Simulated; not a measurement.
**Energy ranking of Ca3Sn2N structures**

Computed with an electronic-structure code, DFT PBE, scalar-relativistic, plane waves, PAW. Settings: cutoff 420 eV, Γ-centred meshes spaced at most about 0.3 Å⁻¹, and about 0.25 Å⁻¹ or finer for metals (2π included), Gaussian smearing. No spin polarisation.

The zero of energy is the elements' standard structures at the same level (N₂ as a molecule); no fitted shifts are applied. The references include grey tin.

Temperature and zero-point effects are left out. Larger cells and other orderings weren't all tried, so the list isn't exhaustive. A magnetic state wasn't ruled out in cells without spin, among them P-3m1, P-6m2, P6/mmm at 28.0 Å³/atom, P6/mmm at 46.9 Å³/atom, P6/mmm at 33.1 Å³/atom.

Invented guesses were relaxed alike, and ends that match in structure were merged. ΔE counts from the first row. Coordination counts Ca or Sn atoms around N (for each partner element, those within 1.25 times its shortest distance or 1.15 times the sum of covalent radii, where it is the nearest in units of that sum or under 1.3; the shortest distance is added where it exceeds 1.18 times the sum of covalent radii). The ends were matched against large subsets of the Crystallography Open Database and the Materials Project, so a missing match doesn't prove that a structure is unreported.

```
#                               reached from  type and space group  atoms  Å³/atom     coordination  ΔE (meV/atom)  gap on mesh (eV)  in databases
1                      NaLa2Se3 type (P-3m1)       P-3m1 (No. 164)      6     25.1              N 6              0              0.00      no match
2                      Ce2CoSi3 type (P-6m2)       P-6m2 (No. 187)      6     24.3   N 5 from 3.0 Å            943              0.00      no match
3  NaSn2Pd3 type (P6mm), changed on relaxing      P6/mmm (No. 191)      6     28.0   N 6 from 2.9 Å            999              0.00      no match
4                                random cell      P6/mmm (No. 191)      6     46.9              N 2           1204              0.00      no match
5                      DyB2Ru3 type (P6/mmm)      P6/mmm (No. 191)      6     33.1  N 12 from 4.2 Å           1404              0.00      no match
```

The lowest: Space group P-3m1 (No. 164), trigonal, a = 3.593 Å, c = 13.458 Å. Ca on a site of symmetry 3m has 3 N at 2.42 Å, 3 Ca at 3.25 Å, 3 Sn at 3.54 Å and 6 Ca at 3.59 Å; around Ca on a site of symmetry -3m lie 6 Sn at 3.33 Å and 6 Ca at 3.59 Å; around Sn lie 3 Ca at 3.33 Å, 3 Ca at 3.54 Å and 6 Sn at 3.59 Å; around N lie 6 Ca at 2.42 Å. Its energy over the elements is −0.63 eV/atom. A negative formation energy is needed for stability but isn't enough: competing phases decide. An observed structure of this formula, if there is one, may be missing.

```cif
data_structure
_symmetry_space_group_name_H-M 'P-3m1'
_symmetry_Int_Tables_number 164
_cell_length_a 3.5933
_cell_length_b 3.5933
_cell_length_c 13.4577
_cell_angle_alpha 90.000
_cell_angle_beta 90.000
_cell_angle_gamma 120.000
_cell_volume 150.48
loop_
_atom_site_label
_atom_site_type_symbol
_atom_site_symmetry_multiplicity
_atom_site_Wyckoff_symbol
_atom_site_fract_x
_atom_site_fract_y
_atom_site_fract_z
_atom_site_occupancy
Ca1 Ca 2 d 0.33333 0.66667 0.09284 1
Ca2 Ca 1 b 0.00000 0.00000 0.50000 1
Sn1 Sn 2 d 0.33333 0.66667 0.69366 1
N1 N 1 a 0.00000 0.00000 0.00000 1
```

The second: Space group P-6m2 (No. 187), hexagonal, a = 5.159 Å, c = 6.337 Å. Ca on its first site is surrounded by 3 Ca at 2.98 Å, 2 N at 3.17 Å and 6 Sn at 3.36 Å; around Ca on its second site lie 3 N at 2.98 Å, 2 Ca at 3.17 Å and 6 Sn at 3.39 Å; Sn is surrounded by 2 Sn at 3.11–3.22 Å, 9 Ca at 3.36–3.39 Å and 3 N at 3.39 Å; N is surrounded by 3 Ca at 2.98 Å, 2 Ca at 3.17 Å and 6 Sn at 3.39 Å; 1 more site not described. Counting Ca or Sn atoms around N, the first has N 6 and the second has N 5 from 3.0 Å. Cells relaxed within their symmetry can be saddle points. Some types were kept out of the candidates beforehand, so the set may lack a known form.
